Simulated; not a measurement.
The calculation used DFT PBE, scalar-relativistic, plane waves, PAW. All cells share a 420 eV cutoff and Γ-centred k meshes spaced at most about 0.3 Å⁻¹ (2π included). No spin polarisation.

All energies are static (0 K, no zero-point motion).

Two relaxed structures of AlAuC4N4:

1.

Space group P-43m (No. 215). a = 5.890 Å, b = 5.890 Å, c = 5.890 Å, α = 90.00°, β = 90.00°, γ = 90.00°
```
atom  site  symmetry       x       y       z
  Al    1b      -43m  0.5000  0.5000  0.5000
   C    4e       .3m  0.2043  0.2043  0.2043
  Au    1a      -43m  0.0000  0.0000  0.0000
   N    4e       .3m  0.3194  0.3194  0.3194
```

2.

Space group P-43m (No. 215). a = 6.148 Å, b = 6.148 Å, c = 6.148 Å, α = 90.00°, β = 90.00°, γ = 90.00°
| atom | site | symmetry | x | y | z |
| --- | --- | --- | --- | --- | --- |
| Al | 1a | -43m | 0.0000 | 0.0000 | 0.0000 |
| C | 4e | .3m | 0.1850 | 0.1850 | 0.1850 |
| Au | 1b | -43m | 0.5000 | 0.5000 | 0.5000 |
| N | 4e | .3m | 0.2942 | 0.2942 | 0.2942 |

Question: Which arrangement of the elements on these sites is preferred, and by what margin?

Answer: Cell 1 is lower, by 250 meV/atom. The two share one framework of sites and differ in which element sits where. Cell 1 has space group P-43m (No. 215), 20.4 Å³/atom and a gap of 4.10 eV on its mesh; cell 2 has space group P-43m (No. 215), 23.2 Å³/atom and a gap of 3.48 eV. The shortest distance is 1.17 Å (C–N) in cell 1 and 1.16 Å (C–N) in cell 2. The denser one is the lower, and pressure would at first widen the difference. Even the lower one lies +0.17 eV/atom against the reference forms of the elements (uncorrected), so neither is stable at this level. In cell 1, around Al lie 4 N at 1.84 Å; around C lie 1 N at 1.17 Å and 1 Au at 2.08 Å; Au is surrounded by 4 C at 2.08 Å; N is surrounded by 1 C at 1.17 Å and 1 Al at 1.84 Å. In cell 2, Al is surrounded by 4 C at 1.97 Å; around C lie 1 N at 1.16 Å and 1 Al at 1.97 Å; Au is surrounded by 4 N at 2.19 Å; around N lie 1 C at 1.16 Å and 1 Au at 2.19 Å. Both come from invented guesses.

These runs have no spin–orbit coupling, which can matter for Au. Kohn–Sham gaps at this level usually fall short of measured ones. Cells relaxed within their symmetry can be saddle points.
